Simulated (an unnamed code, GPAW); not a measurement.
# A Sn chain with two Ti atoms in line: relaxation, then transmission at several levels

Wanted: T(E) of a Sn chain with two Ti atoms in line at a relaxed geometry in two programs, beside the unrelaxed structure.

Calculated with GPAW 26.7.0 and the unnamed code; unnamed-code plane waves; relaxation of the junction with the lead ends held; PAW set soft_1, in the first sound run; inputs show where later runs differ.

### Step 1. Set-up

The cell holds 14 atoms: 12 Sn and 2 Ti. Cell: a = 9.000 Å, b = 9.000 Å, c = 37.524 Å, α = 90.0°, β = 90.0°, γ = 90.0°. Regions: left lead, 6 atoms (6 Sn); channel, 2 atoms (2 Ti); right lead, 6 atoms (6 Sn). Vacuum lies along a and b. The structure is stacked along c, and the current runs across the ab planes.

### Step 2. Relaxation

Transmission follows bond lengths closely, so the atoms between the held lead ends are relaxed first, from a slightly shaken start that lets symmetry break.

input.yaml

```yaml
crystal:
  lattice:
    - [9.0, 0.0, 0.0]
    - [0.0, 9.0, 0.0]
    - [0.0, 0.0, 37.5244]
  atoms:
    - { symbol: Sn, position: [0.5, 0.5, 0.0366428244] }
    - { symbol: Sn, position: [0.5, 0.5, 0.1099284732] }
    - { symbol: Sn, position: [0.5, 0.5, 0.183214122] }
    - { symbol: Sn, position: [0.5, 0.5, 0.2564997708] }
    - { symbol: Sn, position: [0.5023183992, 0.4967350861, 0.3285274459] }
    - { symbol: Sn, position: [0.4902500981, 0.4988225595, 0.4040685045] }
    - { symbol: Ti, position: [0.5001102421, 0.5017061468, 0.4701713324] }
    - { symbol: Ti, position: [0.4970595138, 0.5088409557, 0.5299456554] }
    - { symbol: Sn, position: [0.5012451769, 0.5091319361, 0.5968375891] }
    - { symbol: Sn, position: [0.5003809817, 0.4982937349, 0.6704820275] }
    - { symbol: Sn, position: [0.5, 0.5, 0.7435002292] }
    - { symbol: Sn, position: [0.5, 0.5, 0.816785878] }
    - { symbol: Sn, position: [0.5, 0.5, 0.8900715268] }
    - { symbol: Sn, position: [0.5, 0.5, 0.9633571756] }
kpoints:
  mp_grid: { grid: [1, 1, 2] }
hamiltonian:
  xc: pbe
  pseudopotentials: { kind: paw, paw: { folder: soft_1 } }
scf:
  occupations: { method: fermi_dirac, width: 0.1 }
relax:
  f_tol: 0.03
  max_steps: 80
  constraints: [{ sites: [0, 1, 2, 3, 10, 11, 12, 13] }]
```

On the command line:

```sh
> dft run input.yaml --threads 4 --pin off --max-ram 8192MiB --backend cpu --events-out ev --progress --plain --runs-dir out
```

Numbers of over 12 decimals in the logs are rounded to 6 here.

What it wrote:

```text
Engine: dft, x86_64-unknown-linux-gnu
Pseudopotentials: kind: paw
Pseudopotential: Sn, paw, valence charge 14, recommended cutoff 420 eV (normal), soft_1/Sn.paw
Pseudopotential: Ti, paw, valence charge 12, recommended cutoff 420 eV (normal), soft_1/Ti.paw
Functional definition: PBE
  parameter kappa = 0.804
  parameter beta = 0.066725
  exchange = pbe_x(kappa = kappa, mu = beta*pi^2/3)
  correlation = pbe_c(beta = beta)
Crystal: 14 atoms, lattice volume = 3039.476 Å³
Basis set: ecut = 420 eV, 59305 PW (Γ), exchange–correlation on 128×128×512 points (8 copies of the dense FFT grid, shifted against one another)
Bands: 116, of which v1, the nominal top of the filled ones, is band 96 counted from 1 (95 counted from 0)
Symmetry: 1 space group operations
Space group: P1 (ITA 1), of the structure as read, at distance tolerance 1.4e-4 Å
k-points: 2
Non-local potential: Sn, projectors of the file, l = 0: 2, l = 1: 2, l = 2: 2, l = 3: 1
Non-local potential: Ti, projectors of the file, l = 0: 3, l = 1: 2, l = 2: 3, l = 3: 1
PAW form: soft (Blöchl's): semilocal exchange-correlation on the pseudo side does not see the compensation charge
PAW one-centre angular grid: Sn, 590 points (default); XC on 64 Gauss nodes
PAW one-centre angular grid: Ti, 590 points (default); XC on 64 Gauss nodes
Initial density: superposition of atomic densities (neutral atoms: chi_scale 0, normalization atom)
Initial wavefunctions: pseudopotential atomic-orbital guess
Functional: x = pbe(κ = 0.804, μ = 0.219515), c = pbe(β = 0.066725)
SCF iter   1: F=—  HF=-77274.273954 eV  |F-HF|=—  |Δ(HF+E_count)|=         —  Δρ=3.70e-2  dr2=2.51e2  ethr=3.10e-3  ⟨swp⟩=8.0  Hψ=906  notcnv=0
preconditioner: auto → LDOS  [metal: Δε(μ)=0.167 eV  Ē_g=4.432 eV  σ=0.100 eV  W_gap=0.37  n_scr=288 (ndim 8)  ℏωp=5.0 eV  f_vac=0.688  D(μ)=21.96/eV (n_scr^D=84)  β→1.0]
SCF iter   2: F=—  HF=-77269.134944 eV  |F-HF|=—  |Δ(HF+E_count)|=    5.14e0  Δρ=1.89e-2  dr2=5.39e1  ethr=3.10e-3  ⟨swp⟩=5.0  Hψ=562  notcnv=0
SCF iter   3: F=—  HF=-77268.219946 eV  |F-HF|=—  |Δ(HF+E_count)|=   9.15e-1  Δρ=5.85e-3  dr2=1.10e0  ethr=3.10e-3  ⟨swp⟩=3.0  Hψ=509  notcnv=0
SCF iter   4: F=—  HF=-77267.930704 eV  |F-HF|=—  |Δ(HF+E_count)|=   2.89e-1  Δρ=2.95e-3  dr2=1.37e0  ethr=5.74e-4  ⟨swp⟩=3.0  Hψ=479  notcnv=0
SCF iter   5: F=—  HF=-77267.932328 eV  |F-HF|=—  |Δ(HF+E_count)|=   1.62e-3  Δρ=9.70e-4  dr2=3.36e-2  ethr=5.74e-4  ⟨swp⟩=2.0  Hψ=240  notcnv=0
SCF iter   6: F=—  HF=-77267.933931 eV  |F-HF|=—  |Δ(HF+E_count)|=   1.60e-3  Δρ=2.70e-4  dr2=7.34e-3  ethr=1.75e-5  ⟨swp⟩=2.0  Hψ=423  notcnv=0
SCF iter   7: F=—  HF=-77267.934154 eV  |F-HF|=—  |Δ(HF+E_count)|=   2.23e-4  Δρ=9.47e-5  dr2=9.34e-4  ethr=3.82e-6  ⟨swp⟩=2.0  Hψ=299  notcnv=0
SCF iter   8: F=—  HF=-77267.934490 eV  |F-HF|=—  |Δ(HF+E_count)|=   3.36e-4  Δρ=4.61e-5  dr2=2.89e-4  ethr=4.86e-7  ⟨swp⟩=2.0  Hψ=268  notcnv=0
SCF iter   9: F=—  HF=-77267.934497 eV  |F-HF|=—  |Δ(HF+E_count)|=   7.25e-6  Δρ=3.23e-5  dr2=1.30e-4  ethr=1.50e-7  ⟨swp⟩=2.0  Hψ=408  notcnv=0
SCF iter  10: F=-77267.934495 eV  HF=-77267.934497 eV  |F-HF|=2.35e-6  |Δ(HF+E_count)|=   1.03e-7  Δρ=7.84e-6  dr2=3.56e-6  ethr=1.17e-8  ⟨swp⟩=3.5  Hψ=737  notcnv=0
SCF 1 converged in 10 iterations: F = -77267.934495 eV  dr2 = 3.56e-6
  greatest PAW one-centre occupation: 0.999 electrons in one spin orbital (limit 2), on the Ti atom at site 7 (counted from 0), in its partial waves of l = 0
relax step   1: F+E_penalty+E_count = -77267.93449500 eV  Δ(F+E_penalty+E_count) = +0.000e0 eV  max|allowed force component| = 3.322e0 eV/Å  Δτ_max = 0.0000 Å  (10 SCF iters, dr2 threshold 2.25e-5 eV, accepted)
Initial density: handed on by an earlier stage of this run
Initial wavefunctions: those handed on with the density
iter 1 solved again at ethr=1.43e-3 eV; its pass at ethr=3.10e-3 eV (dr2=2.75e0 eV) is discarded
SCF iter   1: F=—  HF=-77268.813031 eV  |F-HF|=—  |Δ(HF+E_count)|=         —  Δρ=5.09e-3  dr2=2.76e0  ethr=1.43e-3  ⟨swp⟩=1.0  Hψ=995  notcnv=0
preconditioner: auto → LDOS  [metal: Δε(μ)=0.159 eV  Ē_g=4.433 eV  σ=0.100 eV  W_gap=0.34  n_scr=288 (ndim 8)  ℏωp=5.0 eV  f_vac=0.707  D(μ)=20.41/eV (n_scr^D=76)  β→1.0]
SCF iter   2: F=—  HF=-77268.637467 eV  |F-HF|=—  |Δ(HF+E_count)|=   1.76e-1  Δρ=2.53e-3  dr2=3.12e-1  ethr=1.43e-3  ⟨swp⟩=3.0  Hψ=327  notcnv=0
SCF iter   3: F=—  HF=-77268.601101 eV  |F-HF|=—  |Δ(HF+E_count)|=   3.64e-2  Δρ=9.58e-4  dr2=4.87e-2  ethr=1.63e-4  ⟨swp⟩=2.5  Hψ=491  notcnv=0
SCF iter   4: F=—  HF=-77268.591911 eV  |F-HF|=—  |Δ(HF+E_count)|=   9.19e-3  Δρ=2.10e-4  dr2=3.51e-3  ethr=2.53e-5  ⟨swp⟩=2.0  Hψ=429  notcnv=0
SCF iter   5: F=—  HF=-77268.591967 eV  |F-HF|=—  |Δ(HF+E_count)|=   5.63e-5  Δρ=1.13e-4  dr2=7.72e-4  ethr=1.83e-6  ⟨swp⟩=2.0  Hψ=271  notcnv=0
SCF iter   6: F=-77268.591933 eV  HF=-77268.591982 eV  |F-HF|=4.90e-5  |Δ(HF+E_count)|=   1.51e-5  Δρ=4.28e-5  dr2=8.73e-5  ethr=5.21e-8  ⟨swp⟩=4.0  Hψ=898  notcnv=0
SCF 2 converged in 6 iterations: F = -77268.591933 eV  dr2 = 8.73e-5
  greatest PAW one-centre occupation: 0.998 electrons in one spin orbital (limit 2), on the Ti atom at site 7 (counted from 0), in its partial waves of l = 0
relax step   2: F+E_penalty+E_count = -77268.59193334 eV  Δ(F+E_penalty+E_count) = -6.574e-1 eV  max|allowed force component| = 2.693e0 eV/Å  Δτ_max = 0.1944 Å  (6 SCF iters, dr2 threshold 1.00e-4 eV, accepted)
SCF iter   1: F=—  HF=-77272.621131 eV  |F-HF|=—  |Δ(HF+E_count)|=         —  Δρ=2.59e-2  dr2=9.24e1  ethr=3.10e-3  ⟨swp⟩=6.0  Hψ=719  notcnv=0
preconditioner: auto → LDOS  [metal: Δε(μ)=0.186 eV  Ē_g=4.725 eV  σ=0.100 eV  W_gap=0.43  n_scr=288 (ndim 8)  ℏωp=5.0 eV  f_vac=0.708  D(μ)=16.79/eV (n_scr^D=50)  β→1.0]
SCF iter   2: F=—  HF=-77303.798770 eV  |F-HF|=—  |Δ(HF+E_count)|=    3.12e1  Δρ=4.50e-2  dr2=3.75e2  ethr=3.10e-3  ⟨swp⟩=4.0  Hψ=589  notcnv=0  recentre
SCF iter   3: F=—  HF=-77269.953994 eV  |F-HF|=—  |Δ(HF+E_count)|=    3.38e1  Δρ=1.10e-2  dr2=9.26e0  ethr=3.10e-3  ⟨swp⟩=4.5  Hψ=583  notcnv=0
SCF iter   4: F=—  HF=-77269.224749 eV  |F-HF|=—  |Δ(HF+E_count)|=   7.29e-1  Δρ=7.18e-3  dr2=5.02e0  ethr=3.10e-3  ⟨swp⟩=5.5  Hψ=398  notcnv=0
SCF iter   5: F=—  HF=-77269.700990 eV  |F-HF|=—  |Δ(HF+E_count)|=   4.76e-1  Δρ=1.64e-2  dr2=5.40e1  ethr=2.61e-3  ⟨swp⟩=3.0  Hψ=511  notcnv=0  recentre
SCF iter   6: F=—  HF=-77268.865087 eV  |F-HF|=—  |Δ(HF+E_count)|=   8.36e-1  Δρ=2.22e-3  dr2=9.49e-1  ethr=2.61e-3  ⟨swp⟩=2.0  Hψ=275  notcnv=0
SCF iter   7: F=—  HF=-77268.850709 eV  |F-HF|=—  |Δ(HF+E_count)|=   1.44e-2  Δρ=2.43e-4  dr2=4.84e-3  ethr=4.94e-4  ⟨swp⟩=1.0  Hψ=232  notcnv=0
SCF iter   8: F=—  HF=-77268.852682 eV  |F-HF|=—  |Δ(HF+E_count)|=   1.97e-3  Δρ=6.99e-4  dr2=8.87e-2  ethr=2.52e-6  ⟨swp⟩=2.0  Hψ=340  notcnv=0
SCF iter   9: F=—  HF=-77268.851443 eV  |F-HF|=—  |Δ(HF+E_count)|=   1.24e-3  Δρ=3.36e-4  dr2=1.78e-2  ethr=2.52e-6  ⟨swp⟩=2.0  Hψ=238  notcnv=0
SCF iter  10: F=—  HF=-77268.851156 eV  |F-HF|=—  |Δ(HF+E_count)|=   2.87e-4  Δρ=1.79e-4  dr2=5.63e-3  ethr=2.52e-6  ⟨swp⟩=2.0  Hψ=263  notcnv=0
SCF iter  11: F=—  HF=-77268.851081 eV  |F-HF|=—  |Δ(HF+E_count)|=   7.50e-5  Δρ=1.13e-4  dr2=2.29e-3  ethr=2.52e-6  ⟨swp⟩=1.0  Hψ=232  notcnv=0
SCF iter  12: F=—  HF=-77268.851037 eV  |F-HF|=—  |Δ(HF+E_count)|=   4.36e-5  Δρ=4.36e-5  dr2=3.16e-4  ethr=1.19e-6  ⟨swp⟩=1.0  Hψ=232  notcnv=0
SCF iter  13: F=-77268.851005 eV  HF=-77268.851031 eV  |F-HF|=2.67e-5  |Δ(HF+E_count)|=   5.85e-6  Δρ=1.16e-5  dr2=2.78e-5  ethr=5.21e-8  ⟨swp⟩=3.0  Hψ=677  notcnv=0
SCF 3 converged in 13 iterations: F = -77268.851005 eV  dr2 = 2.78e-5
  greatest PAW one-centre occupation: 0.998 electrons in one spin orbital (limit 2), on the Ti atom at site 6 (counted from 0), in its partial waves of l = 0
relax step   3: F+E_penalty+E_count = -77268.85100462 eV  Δ(F+E_penalty+E_count) = -2.591e-1 eV  max|allowed force component| = 4.666e0 eV/Å  Δτ_max = 0.1977 Å  (13 SCF iters, dr2 threshold 1.00e-4 eV, accepted)
[... from here on, the SCF cycles and remarks between the steps are left out ...]
relax step   4: F+E_penalty+E_count = -77269.10186807 eV  Δ(F+E_penalty+E_count) = -2.509e-1 eV  max|allowed force component| = 1.258e0 eV/Å  Δτ_max = 0.1263 Å  (8 SCF iters, dr2 threshold 1.00e-4 eV, accepted)
relax step   5: F+E_penalty+E_count = -77269.26552028 eV  Δ(F+E_penalty+E_count) = -1.637e-1 eV  max|allowed force component| = 2.028e-1 eV/Å  Δτ_max = 0.2000 Å  (6 SCF iters, dr2 threshold 1.00e-4 eV, accepted)
relax step   6: F+E_penalty+E_count = -77269.36345889 eV  Δ(F+E_penalty+E_count) = -9.794e-2 eV  max|allowed force component| = 3.253e-1 eV/Å  Δτ_max = 0.1979 Å  (9 SCF iters, dr2 threshold 2.57e-6 eV, accepted)
relax step   7: F+E_penalty+E_count = -77269.41883579 eV  Δ(F+E_penalty+E_count) = -5.538e-2 eV  max|allowed force component| = 1.997e-1 eV/Å  Δτ_max = 0.2000 Å  (8 SCF iters, dr2 threshold 6.61e-6 eV, accepted)
relax step   8: F+E_penalty+E_count = -77269.44612328 eV  Δ(F+E_penalty+E_count) = -2.729e-2 eV  max|allowed force component| = 6.322e-2 eV/Å  Δτ_max = 0.1945 Å  (8 SCF iters, dr2 threshold 1.50e-5 eV, accepted)
relax step   9: F+E_penalty+E_count = -77269.45533161 eV  Δ(F+E_penalty+E_count) = -9.208e-3 eV  max|allowed force component| = 9.896e-2 eV/Å  Δτ_max = 0.1463 Å  (10 SCF iters, accepted)
relax step  10: F+E_penalty+E_count = -77269.46031648 eV  Δ(F+E_penalty+E_count) = -4.985e-3 eV  max|allowed force component| = 6.894e-2 eV/Å  Δτ_max = 0.1684 Å  (8 SCF iters, dr2 threshold 9.81e-7 eV, accepted)
relax step  11: F+E_penalty+E_count = -77269.46158487 eV  Δ(F+E_penalty+E_count) = -1.268e-3 eV  max|allowed force component| = 1.806e-2 eV/Å  Δτ_max = 0.0605 Å  (9 SCF iters, dr2 threshold 2.31e-6 eV, accepted)
relax step  12: F+E_penalty+E_count = -77269.46158491 eV  Δ(F+E_penalty+E_count) = -3.571e-8 eV  max|allowed force component| = 1.854e-2 eV/Å  Δτ_max = 0.0000 Å  (3 SCF iters, accepted)
SCF iter   1: F=—  HF=-77269.490763 eV  |F-HF|=—  |Δ(HF+E_count)|=         —  Δρ=1.87e-3  dr2=1.79e-1  ethr=1.10e-3  ⟨swp⟩=5.5  Hψ=586  notcnv=0
preconditioner: auto → LDOS  [metal: Δε(μ)=0.182 eV  Ē_g=4.557 eV  σ=0.100 eV  W_gap=0.42  n_scr=288 (ndim 8)  ℏωp=5.0 eV  f_vac=0.704  D(μ)=19.87/eV (n_scr^D=68)  β→1.0]
SCF iter   2: F=—  HF=-77269.501688 eV  |F-HF|=—  |Δ(HF+E_count)|=   1.09e-2  Δρ=1.84e-3  dr2=1.77e-1  ethr=9.32e-5  ⟨swp⟩=3.0  Hψ=562  notcnv=0
SCF iter   3: F=—  HF=-77269.463233 eV  |F-HF|=—  |Δ(HF+E_count)|=   3.85e-2  Δρ=4.88e-4  dr2=6.14e-3  ethr=9.21e-5  ⟨swp⟩=3.0  Hψ=466  notcnv=0
SCF iter   4: F=—  HF=-77269.461889 eV  |F-HF|=—  |Δ(HF+E_count)|=   1.34e-3  Δρ=1.27e-4  dr2=4.64e-4  ethr=3.20e-6  ⟨swp⟩=2.0  Hψ=405  notcnv=0
SCF iter   5: F=—  HF=-77269.461887 eV  |F-HF|=—  |Δ(HF+E_count)|=   2.16e-6  Δρ=2.66e-5  dr2=4.18e-5  ethr=2.42e-7  ⟨swp⟩=2.0  Hψ=427  notcnv=0
SCF iter   6: F=—  HF=-77269.462094 eV  |F-HF|=—  |Δ(HF+E_count)|=   2.07e-4  Δρ=1.25e-5  dr2=9.96e-6  ethr=2.18e-8  ⟨swp⟩=2.0  Hψ=426  notcnv=0
SCF iter   7: F=—  HF=-77269.462095 eV  |F-HF|=—  |Δ(HF+E_count)|=   5.85e-7  Δρ=7.86e-6  dr2=3.88e-6  ethr=5.19e-9  ⟨swp⟩=2.0  Hψ=268  notcnv=0
SCF iter   8: F=—  HF=-77269.462094 eV  |F-HF|=—  |Δ(HF+E_count)|=   3.01e-7  Δρ=3.93e-6  dr2=8.18e-7  ethr=2.02e-9  ⟨swp⟩=2.0  Hψ=240  notcnv=0
SCF iter   9: F=—  HF=-77269.462094 eV  |F-HF|=—  |Δ(HF+E_count)|=   4.02e-8  Δρ=2.06e-6  dr2=2.81e-7  ethr=4.26e-10  ⟨swp⟩=2.0  Hψ=241  notcnv=0
SCF iter  10: F=-77269.462094 eV  HF=-77269.462094 eV  |F-HF|=4.24e-8  |Δ(HF+E_count)|=   2.33e-9  Δρ=1.28e-6  dr2=6.15e-8  ethr=5.21e-11  ⟨swp⟩=5.0  Hψ=707  notcnv=0
SCF 13 converged in 10 iterations: F = -77269.462094 eV  dr2 = 6.15e-8
relax step  13: F+E_penalty+E_count = -77269.46209441 eV  Δ(F+E_penalty+E_count) = -5.095e-4 eV  max|allowed force component| = 2.380e-2 eV/Å  Δτ_max = 0.0849 Å  (10 SCF iters, accepted)
SCF converged after 10 iterations
Free energy (F): -77269.462094 eV
Harris-Foulkes:  -77269.462094 eV  (|F-HF|=4.24e-8)
Internal energy: -77268.805937 eV  (E = F + TS)
E sigma→0 (E₀):  -77269.134016 eV
Entropy (-TS):   -0.656157 eV (-46.868 meV/atom)
Fermi energy:    -2.484887 eV
--- Per-component energies (eV) ---
  E_band       = -3831.720489
  E_kinetic    = 2558.378289
  E_local      = -41598.472290  (includes V_loc(G=0)·N_el)
  E_nonlocal   = 1870.006136
  E_hartree    = 19389.815330
  E_xc         = -1715.206201
  E_vxc        = -1214.548009  (∫ρ·V_xc dr)
  E_paw        = -54514.453246  (= ΣΔE_a)
  E_vpaw       = -4226.720339  (= ΣTr[D̂ρ^β])
  E_aug_tail   = 0.003363  (compensation charges beyond the density's cutoff)
  E_ewald      = -3258.877318
  E_smearing   = -0.656157  (= −TS)
  E_closure    = -0.000000  (closes the sum)
  Σ components = -77269.462094   (vs F -77269.462094, Δ=0.00e0)
--- Forces (eV/Å), atoms counted from 1 ---
  atom   1  Sn     0.02503048     0.01462429    -0.18559951
  atom   2  Sn     0.04540451    -0.01531419     0.05019441
  atom   3  Sn     0.03255958     0.00899261     0.07393827
  atom   4  Sn    -0.09777415    -0.00126949     0.53186800
  atom   5  Sn     0.00368212    -0.00241481     0.01040575
  atom   6  Sn    -0.00072193     0.00037180    -0.00435337
  atom   7  Ti     0.00144471    -0.00232125    -0.01861906
  atom   8  Ti    -0.00008731     0.00588752     0.02380259
  atom   9  Sn    -0.00181005    -0.00629817    -0.00487998
  atom  10  Sn     0.00464298     0.00096988    -0.00091413
  atom  11  Sn     0.05815513     0.07404294    -0.53563780
  atom  12  Sn    -0.02757033    -0.02072376    -0.07486435
  atom  13  Sn    -0.01726361    -0.04555225    -0.05294124
  atom  14  Sn    -0.02587024    -0.01135511     0.18770097
  max |Σ_I F_I| component: 3.60e-4 eV/Å
--- Relaxed structure (13 steps of the walk, 13 accepted, 0 SCFs on fresh bases) ---
  F+E_penalty+E_count = -77269.46209441 eV   max|allowed force component| = 2.380e-2 eV/Å
  atoms:
    - { symbol: Sn, position: [0.5, 0.5, 0.0366428244] }
    - { symbol: Sn, position: [0.5, 0.5, 0.109928] }
    - { symbol: Sn, position: [0.5, 0.5, 0.183214122] }
    - { symbol: Sn, position: [0.5, 0.5, 0.2564997708] }
    - { symbol: Sn, position: [0.610212, 0.465149, 0.329644] }
    - { symbol: Sn, position: [0.493391, 0.487328, 0.396385] }
    - { symbol: Ti, position: [0.519802, 0.469340, 0.475243] }
    - { symbol: Ti, position: [0.509921, 0.464338, 0.524917] }
    - { symbol: Sn, position: [0.512309, 0.497895, 0.603809] }
    - { symbol: Sn, position: [0.457901, 0.390998, 0.670443] }
    - { symbol: Sn, position: [0.5, 0.5, 0.743500] }
    - { symbol: Sn, position: [0.5, 0.5, 0.816785878] }
    - { symbol: Sn, position: [0.5, 0.5, 0.8900715268] }
    - { symbol: Sn, position: [0.5, 0.5, 0.9633571756] }
```

Run time: 2.1 min. Hardware: 4 threads of Intel Xeon Platinum 8488C (Sapphire Rapids), shared host; peak memory 3.8 GiB; 7.9 min of CPU time.

Step by step:

| step | energy less that of the first step (eV) | largest force component (eV/Å) |
| --- | --- | --- |
| 1 | 0.0000 | 3.3219 |
| 2 | -0.6574 | 2.6927 |
| 3 | -0.9165 | 4.6662 |
| 4 | -1.1674 | 1.2577 |
| 5 | -1.3310 | 0.2028 |
| 6 | -1.4290 | 0.3253 |
| 7 | -1.4843 | 0.1997 |
| 8 | -1.5116 | 0.0632 |
| 9 | -1.5208 | 0.0990 |
| 10 | -1.5258 | 0.0689 |
| 11 | -1.5271 | 0.0181 |
| 12 | -1.5271 | 0.0185 |
| 13 | -1.5276 | 0.0238 |

The atoms that moved most (Å):

| atom | dx | dy | dz | length |
| --- | --- | --- | --- | --- |
| Sn10 | -0.382 | -0.966 | -0.001 | 1.039 |
| Sn5 | 0.971 | -0.284 | 0.042 | 1.013 |
| Ti8 | 0.116 | -0.401 | -0.189 | 0.458 |
| Ti7 | 0.177 | -0.291 | 0.190 | 0.390 |
| Sn6 | 0.028 | -0.103 | -0.288 | 0.308 |
| Sn9 | 0.100 | -0.101 | 0.262 | 0.298 |

This step gave:

```yaml
free_energy: -77269.4621 eV
smearing_term_ts: 0.6562 eV
symmetry_operations: 1
```

The relaxation lowered the energy of the cell by 1.53 eV.

[end of part 1 of 4]

[Logs are printed without paths, hosts, clocks, repeated set-up lines and the standing remarks that a program may print on its own settings, such as how far it seeks lower states.]

[Hosts, paths, dates, database ids (printed as entryN), source tags and the programs' standing remarks are cut or masked in the printed files.]
